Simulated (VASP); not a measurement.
# ZnS (P6_3mc) in VASP: notebook, part 2 of 2

VASP 6.6.1. The steps go on from the part before.

**3. Relaxation of cell and atoms, PBEsol**

This run uses another cell than the first one, of 19.27 Å³/atom, 0.983 times its volume.

The input, INCAR:

```
PREC = Accurate ; ENCUT = 600
EDIFF = 1E-7 ; ISMEAR = 0
SIGMA = 0.03 ; LREAL = False
LASPH = True ; NELM = 80
ALGO = Normal ; ISIF = 3
LWAVE = False ; LCHARG = False
GGA = PS ; IBRION = 2
NSW = 90 ; EDIFFG = -0.005
```

The input, KPOINTS:

```
Automatic mesh
0
Gamma
  9 9 5
```

The input, POSCAR:

```
ZnS                                     
1.0
    3.7852664413     -0.0000000000      0.0000000000
   -1.8926332206      3.2781368978     -0.0000000000
    0.0000000000     -0.0000000000      6.2109768232
  Zn              S             
     2     2
Direct
     0.3333333300000021    0.6666666699999979    0.0004459166096637
     0.6666666699999979    0.3333333300000021    0.5004459166096635
     0.3333333300000021    0.6666666699999979    0.3745540833903364
     0.6666666699999979    0.3333333300000021    0.8745540833903362
```

Potentials or basis: VASP PAW PBE potentials, release 64 (Zn, S).

Launch:

```sh
$ cat potpaw_PBE.64/Zn/POTCAR potpaw_PBE.64/S/POTCAR > POTCAR
$ mpirun -np 1 vasp_std > vasp.out
```

OUTCAR:

```text
PREC = Accurate
   ENCUT = 600
   EDIFF = 1E-7
   ISMEAR = 0
   LREAL = False
   LASPH = True
   NELM = 80
   ISIF = 3
   GGA = PS
   IBRION = 2
   NSW = 90
   EDIFFG = -0.005

 ion  position               nearest neighbor table
   1  0.333  0.667  0.000-   4 2.32   4 2.32   4 2.32   3 2.32
   2  0.667  0.333  0.500-   3 2.32   3 2.32   3 2.32   4 2.32
   3  0.333  0.667  0.375-   2 2.32   2 2.32   2 2.32   1 2.32
   4  0.667  0.333  0.875-   1 2.32   1 2.32   1 2.32   2 2.32

  LATTYP: Found a hexagonal cell.
 ALAT       =     3.7852664413
 C/A-ratio  =     1.6408294950

  Lattice vectors:

 A1 = (   3.7852664413,   0.0000000000,   0.0000000000)
 A2 = (  -1.8926332206,   3.2781368978,   0.0000000000)
 A3 = (   0.0000000000,   0.0000000000,   6.2109768232)

Analysis of symmetry for initial positions (statically):
=====================================================================
 Subroutine PRICEL returns:
 Original cell was already a primitive cell.

 Routine SETGRP: Setting up the symmetry group for a
 hexagonal supercell.

 Subroutine GETGRP returns: Found 12 space group operations
 (whereof  6 operations were pure point group operations)
[... 224 lines left out ...]
 cond. band min:       4.4062294883   @ k =   0.0000   0.0000   0.0000
 fundamental gap:      2.1509461245
 Fermi energy:         2.3893150621

 k-point     1 :       0.0000    0.0000    0.0000
  band No.  band energies     occupation
      1     -11.0948      2.00000
      2     -10.1028      2.00000
      3      -4.2233      2.00000
      4      -4.2072      2.00000
      5      -4.2072      2.00000
      6      -4.1220      2.00000
[... 589 lines left out ...]
     21       7.6643      0.00000
     22       9.7858      0.00000

 [... further k-points ...]

------------------------ aborting loop because EDIFF is reached ----------------------------------------

  FORCE on cell =-STRESS in cart. coord.  units (eV):
  Direction    XX          YY          ZZ          XY          YZ          ZX
  --------------------------------------------------------------------------------------
  -------------------------------------------------------------------------------------
  Total        0.0140774      0.0140774      0.0071242      0.0000000     -0.0000000      0.0000000
  in kB        0.2926045      0.2926045      0.1480792      0.0000000     -0.0000000      0.0000000
  external PRESSURE =       0.2444294 kB  Pullay stress =       0.0000000 kB

 VOLUME and BASIS-vectors are now :
 -----------------------------------------------------------------------------
  energy-cutoff  :      600.00
  volume of cell :       77.08
      direct lattice vectors                 reciprocal lattice vectors
     3.784994200 -0.000000000  0.000000000     0.264201197  0.152536632 -0.000000000
    -1.892497100  3.277901130  0.000000000     0.000000000  0.305073265 -0.000000000
     0.000000000  0.000000000  6.212865940    -0.000000000 -0.000000000  0.160956314

 POSITION                                       TOTAL-FORCE (eV/Angst)
 -----------------------------------------------------------------------------------
     -0.00000      2.18527      0.00253        -0.000000      0.000000      0.000657
      1.89250      1.09263      3.10897         0.000000     -0.000000      0.000657
     -0.00000      2.18527      2.32729        -0.000000     -0.000000     -0.000657
      1.89250      1.09263      5.43372         0.000000      0.000000     -0.000657
 -----------------------------------------------------------------------------------
    total drift:                               -0.000011      0.000005     -0.001467

  FREE ENERGIE OF THE ION-ELECTRON SYSTEM (eV)
  ---------------------------------------------------
  free  energy   TOTEN  =       -15.1677745531 eV

  energy  without entropy=      -15.1677745531  energy(sigma->0) =      -15.16777455

 reached required accuracy - stopping structural energy minimisation
```

OSZICAR:

```text
N       E                     dE             d eps       ncg     rms          rms(c)
DAV:   1     0.248789471721E+03    0.24879E+03   -0.19060E+04  1584   0.220E+03
[... 15 lines left out ...]
       N       E                     dE             d eps       ncg     rms          rms(c)
DAV:   1    -0.151678030122E+02   -0.35019E-04   -0.17054E-03  1828   0.372E-01    0.465E-02
DAV:   2    -0.151677853814E+02    0.17631E-04   -0.14140E-04  1962   0.208E-01    0.208E-02
DAV:   3    -0.151677769253E+02    0.84561E-05   -0.10155E-05  2166   0.369E-02    0.110E-02
DAV:   4    -0.151677744958E+02    0.24295E-05   -0.53146E-06  1832   0.244E-02    0.250E-03
DAV:   5    -0.151677745547E+02   -0.58889E-07   -0.16234E-06  1788   0.156E-02    0.184E-03
DAV:   6    -0.151677745531E+02    0.15366E-08   -0.79914E-08   954   0.395E-03
   2 F= -.15167775E+02 E0= -.15167775E+02  d E =-.658638E-05
```

CONTCAR:

```text
ZnS
   1.00000000000000
     3.7849941999599390   -0.0000000000000042    0.0000000000000000
    -1.8924970999299768    3.2779011298836482    0.0000000000000000
     0.0000000000000000    0.0000000000000000    6.2128659402041810
  Zn              S
     2     2
Direct
     0.3333333300000021    0.6666666699999979    0.0004079809775322
     0.6666666699999979    0.3333333300000021    0.5004079809775323
     0.3333333300000021    0.6666666699999979    0.3745920190224677
     0.6666666699999979    0.3333333300000021    0.8745920190224677

  0.00000000E+00  0.00000000E+00  0.00000000E+00
  0.00000000E+00  0.00000000E+00  0.00000000E+00
  0.00000000E+00  0.00000000E+00  0.00000000E+00
  0.00000000E+00  0.00000000E+00  0.00000000E+00
```

It took 1.9 min on 1 thread of Intel Xeon Platinum 8175M at 2.50GHz (Skylake/Cascade Lake), shared host; peak memory 0.24 GiB.

What came out:

- Free energy: -15.1678 eV
- Relaxed volume: 19.27 Å³/atom
- Relaxed cell: a = 3.785 Å, b = 3.785 Å, c = 6.213 Å, α = 90.00°, β = 90.00°, γ = 120.00°
- Space group after relaxing (to 0.05 Å): P6_3mc (No. 186)
- Energy gained by relaxing: 0.0 meV/atom
- Ionic steps: 2
- Pressure after relaxing: 0.0 GPa
- Band gap on the k mesh: 2.15 eV, direct

Final structure:
```
CELL_PARAMETERS angstrom
3.78499 0.00000 0.00000
-1.89250 3.27790 0.00000
0.00000 0.00000 6.21287
ATOMIC_POSITIONS crystal
Zn 0.33333 0.66667 0.00041
Zn 0.66667 0.33333 0.50041
S 0.33333 0.66667 0.37459
S 0.66667 0.33333 0.87459
```

Levels at points of the mesh, in eV from the valence-band top:
```csv
k point,band 16,band 17,band 18,band 19,band 20,band 21
"(0.00, 0.00, 0.00)",-0.09,0.00,0.00,2.15,3.02,6.21
```

Caveat: the PAW data sets were made with another functional, which shifts forces and pressure a little.
